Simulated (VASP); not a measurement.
# Find the fault: ZrO, ionisation energy of a molecule

ZrO, molecule in box, 2 atoms in the cell. PBE0; PAW potentials O, Zr_sv (PBE set).

The run ends normally, but its results are wrong: vertical ionisation energy -1.476 in place of 6.482 eV.

The input:

INCAR.step1:
```
SYSTEM = ZrO
PREC = Accurate ; ENCUT = 525
EDIFF = 1E-6 ; ISMEAR = 0
SIGMA = 0.01 ; LREAL = .FALSE.
LASPH = .TRUE. ; ALGO = All
NELM = 120 ; LWAVE = .FALSE.
LCHARG = .FALSE. ; GGA = PE
LHFCALC = .TRUE. ; AEXX = 0.25
ISYM = 0 ; PRECFOCK = Fast
ISEARCH = 1 ; HFRCUT = -1
IDIPOL = 4 ; DIPOL = 0.5 0.5 0.5
LDIPOL = .TRUE.
```

INCAR.step2, as INCAR.step1 but for:
```
- NELM = 120
+ NELM = 200
+ ISPIN = 2
+ MAGMOM = 0.50 0.50
+ NUPDOWN = 1
+ NELECT = 19.0
```

KPOINTS:
```
Automatic mesh
0
Gamma
  1 1 1
  0 0 0
```

POSCAR:
```
ZrO
1.0
   11.7200000000      0.0000000000      0.0000000000
    0.0000000000     11.7200000000      0.0000000000
    0.0000000000      0.0000000000     11.7200000000
O Zr
1 1
Direct
    0.5000000003      0.5000000001      0.4265378016
    0.4999999997      0.4999999999      0.5734621984
```

Commands (each step's output is kept before the next begins):
```
cat potpaw_PBE.64/O/POTCAR potpaw_PBE.64/Zr_sv/POTCAR > POTCAR
cp INCAR.step1 INCAR
mpirun -np 4 vasp_gam > vasp.out
rm WAVECAR CHG
cp INCAR.step2 INCAR
mpirun -np 4 vasp_gam > vasp.out
```

## Answer

Cause: electron added where one should be taken. NELECT counts the electrons, so a cation has one fewer than the neutral molecule.

Changes that mend it:
```
(step 2)
- NELECT = 19.0
+ NELECT = 17.0
```

The working inputs serve as the yardstick here. Their own meshes and cutoffs needn't be converged.

Time and hardware: 3 timed runs behind this (inputs of 2 atoms) needed 14 min to 2 h of wall time each, on 4 MPI ranks of Intel Xeon Platinum 8259CL (Skylake/Cascade Lake). For example: PBE0 relaxation, 2 h. The hosts were shared, so the times are rough.
